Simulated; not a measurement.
A generator proposed this cell of Al₂InN₃.

```yaml
crystal:
  lattice:
    - [3.45649, 0.00000, 0.00000]
    - [-1.72825, 2.99341, 0.00000]
    - [0.00000, 0.00000, 8.46664]
  atoms:
    - { symbol: Al, position: [0.33333, 0.66667, 0.66667] }
    - { symbol: Al, position: [0.66667, 0.33333, 0.33333] }
    - { symbol: In, position: [0.00000, 0.00000, 0.00000] }
    - { symbol: N, position: [0.66667, 0.33333, 0.83333] }
    - { symbol: N, position: [0.00000, 0.00000, 0.50000] }
    - { symbol: N, position: [0.33333, 0.66667, 0.16667] }
```

Level of theory: DFT PBE, scalar-relativistic, plane waves, PAW. Cutoff 420 eV; k points 6×6×2 on the computed 6-atom cell (Γ-centred); Gaussian smearing, width 0.10 eV; no spin polarisation.

Formation energies are uncorrected and refer to the elements' standard structures at the same level (N₂ as a molecule).

Question: Estimate its pressure, forces and energy as it stands.

Answer: The pressure is -33.3 GPa (the mean over three directions, positive in compression), the largest force is 1.33 eV/Å, and the energy is +0.24 eV/atom against the elements. The shortest distance is 2.44 Å.

Question: Is it a good guess?

Answer: A rough one: relaxing gains about 0.78 eV/atom in 14 ionic steps and ends at −0.545 eV/atom on the finer mesh. The symmetry stays P-3m1 (No. 164). The volume per atom shrinks by 31.9 %, from 14.6 to 9.9 Å³. The shortest distance goes from 2.44 Å (Al–N and In–N) to 2.07 Å (Al–N). Conventional cell: a = 3.027 Å, c = 7.518 Å. Al has 6 N at 2.07–2.10 Å; In has 6 N at 2.29 Å; around N on a site of symmetry 3m lie 3 Al at 2.07 Å and 3 In at 2.29 Å; 1 more site not described.

The last run used a 12×12×4 mesh (in the run's order of axes) for its 6-atom cell and Gaussian smearing of 0.02 eV. The relaxation can't lower the symmetry of the start, and the grade says only how near the guess is to its own end. Symmetry constrained the relaxation, so the result can be a saddle point. Another cell of Al2InN3 relaxed alike, in I-4m2, lies 253 meV/atom lower, so this cell isn't the stable form at this level.

Wall time of the runs with 6 atoms in the input, where recorded: PBE single point (2 runs), 1.4 to 6.1 s each; PBE cell relaxation (3 runs), 17 to 89 s each. They ran on one thread of Arm Neoverse V2. Launch command: `dft run input.yaml --threads 1 --pin off --max-ram 2560MiB --backend cpu --events-out ev --progress --plain --runs-dir out`. This isn't a like-for-like benchmark. The hosts were shared, and the program was a development build.
